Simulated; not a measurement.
CaHBr: from a trial structure to a relaxed crystal

These are results of DFT PBE, scalar-relativistic, plane waves, PAW, not measurements. Cutoff 420 eV, Γ-centred k mesh, Gaussian smearing, no spin polarisation in the final step.

This is the end of a relaxation of cell and atoms.

```xyz
9
Lattice="4.8700 0.0000 0.0000 -2.4350 4.2175 0.0000 0.0000 0.0000 10.1923" Properties=species:S:1:pos:R:3 pbc="T T T"
Ca    2.4350    1.4058    2.1174
Ca    2.4350    1.4058    8.0749
Ca    0.0000    2.8117    5.0962
H     0.0000    0.0000    3.5317
H     0.0000    0.0000    6.6606
H     0.0000    0.0000    0.0000
Br    0.0000    2.8117    2.0484
Br    0.0000    2.8117    8.1440
Br    2.4350    1.4058    5.0962
```

Formation energies are uncorrected and refer to the elements' standard structures at the same level (H₂ as a molecule).

(1) What space group does it have?

(2) How far does it lie from the elements in energy?

(3) Is it a metal?

## Answers

(1) P-6m2 (No. 187). Conventional cell: a = 4.870 Å, c = 10.192 Å. Ca on Wyckoff site i (2 atoms of the primitive cell) is coordinated by 4 Br at 2.81–2.98 Å, 3 H at 3.15 Å and 3 H at 3.52 Å; around Ca on Wyckoff site d (1 atom of the primitive cell) lie 3 Br at 2.81 Å, 2 Br at 3.05 Å and 6 H at 3.22 Å; H on Wyckoff site g (2 atoms of the primitive cell) is coordinated by 1 H at 3.13 Å, 6 Ca at 3.15–3.22 Å, 6 Br at 3.18–3.22 Å and 1 H at 3.53 Å; H on Wyckoff site a (1 atom of the primitive cell) is coordinated by 6 Br at 3.48 Å, 6 Ca at 3.52 Å and 2 H at 3.53 Å.

(2) -0.769 eV/atom.

(3) No, the gap on the 6×6×4 mesh is 1.44 eV.

The final run used a 6×6×4 mesh on its 9-atom cell and 0.02 eV smearing. No dispersion correction is applied, so the spacing between layers, chains or molecules is poorly fixed, and with it the volume and density. The cell came from a trial start, so CaHBr may not exist in this structure.

Cost: 3 runs of about 2 core-minutes in all, on Arm Neoverse V1 (shared hosts).